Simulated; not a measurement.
Two states of FeCoSnF₆

```
F Fe Sn Co
1.0
     5.30963   -0.00558   -0.00716
    -2.65965    4.60523    0.00985
    -2.66279    1.54338    4.71953
F Fe Sn Co
6 1 1 1
Direct
  0.41674 0.96332 0.26884
  0.01746 0.19927 0.24747
  0.79557 0.58673 0.24557
  0.57148 0.00046 0.75698
  0.98632 0.80730 0.75611
  0.19993 0.43177 0.75046
  0.49476 0.49353 0.49341
  0.00995 0.01519 0.01080
  0.85330 0.21754 0.42203
```

Level: PBE; 420 eV; 4×4×4 (shifted by 0, 0.5, 0 steps) mesh; fermi-dirac occupations (width 0.0201 eV); the program, fixed geometry. The cell carries a charge of +1 e on a uniform background.

State A: Fe7 up, Co9 down (collinear spin). State B: Fe7 up, Co9 up (collinear spin).

Q: Which state is lower, and how do they differ?

A: State B is lower by 22.9 meV an atom at zero smearing; in free energy at this smearing B lies -22.3 meV an atom from A.

```json
{"state": "A", "free energy (meV/atom)": "22.3", "largest moment in a small sphere (μB)": "3.26", "net moment (μB/cell)": "1.00", "gap on mesh (eV)": "metal", "pressure (GPa)": "n/a", "largest force (eV/Å)": "6.60"}
{"state": "B", "free energy (meV/atom)": "0.0", "largest moment in a small sphere (μB)": "3.31", "net moment (μB/cell)": "6.26", "gap on mesh (eV)": "metal", "pressure (GPa)": "n/a", "largest force (eV/Å)": "6.68"}
```

Origin: a cell with a point defect, so it need not be a known compound. Caveats: semilocal functionals often miss the gap of such magnets; the k mesh is coarse if the cell is a metal; atoms or cell far from equilibrium; charged cell with a uniform background.

Cost: of two timed runs behind this (inputs of 9 atoms), the shorter took 47 s of wall time and the longer 59 s, on 2 threads (processor not recorded). The program was a development build.
